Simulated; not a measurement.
Coordination and ¹⁸¹Ta quadrupole coupling in Ta2O5 under strain

Cell: a structure deposited in the COD, relaxed with PBE at fixed cell and then changed (z compressed by 2 %, ions relaxed).

```
Ta O
1.0
     3.67700    0.00000    0.00000
     0.00000    6.21700    0.00000
     0.00000    0.00000    7.63812
Ta O
4 10
Direct
  0.50000 0.50000 0.50000
  0.50000 0.50000 0.00000
  0.00000 0.00000 0.50000
  0.00000 0.00000 0.00000
  0.99884 0.67786 0.50000
  0.00116 0.32214 0.50000
  0.00116 0.67786 0.00000
  0.99884 0.32214 0.00000
  0.50000 0.50000 0.75000
  0.50000 0.50000 0.25000
  0.50000 0.00000 0.50000
  0.50000 0.00000 0.00000
  0.00000 0.00000 0.75000
  0.00000 0.00000 0.25000
```

Sites (sets of like atoms) are named by element and the number of their first atom in this list.

Level of theory: DFT, PBE, plane waves and PAW, scalar-relativistic, 420 eV cutoff, Γ-centred 7×4×3 k-points, Fermi–Dirac smearing 0.02 eV.

Q(¹⁸¹Ta) = 3170 mb.

**Question.** Rank these Ta sites by |C_Q|, smallest first.
A. Ta3: 6 O at 1.84–2.00 Å
B. Ta1: 6 O at 1.91–2.15 Å

**Answer.** A (4181 MHz, η = 0.49), B (6024 MHz, η = 0.92).

Like point charges on the first shell alone (each adding as 1/d³) would give the same order.

This high-symmetry form of Ta2O5 is unstable when cold, to bending of the straight metal–oxygen–metal chains of this idealised model. The symmetry of the cell holds that distortion back, wholly or in part, and it would change the field gradients, the more the larger the distortion. Without spin–orbit coupling the gradients at and beside Ta can be off by some per cent, at some sites by more. With these PAW files V_zz is typically within 2 to 3 % of all-electron values, but misses above 10 % occur on Ta. With a gap of 0.5 eV on this mesh, the gradients can still move by some per cent as the k-mesh gets denser. At this changed cell the PBE pressure is 15 GPa.

Run time: the run behind this (14 atoms in its input) needed 11 s (wall time) on 4 threads of Arm Neoverse V1, with a peak memory of 0.72 GiB. The command was `dft run input.yaml --threads 4 --pin off --max-ram 8192MiB --backend cpu --events-out ev --progress --plain --runs-dir out`. The host was shared, and the program was a development build.
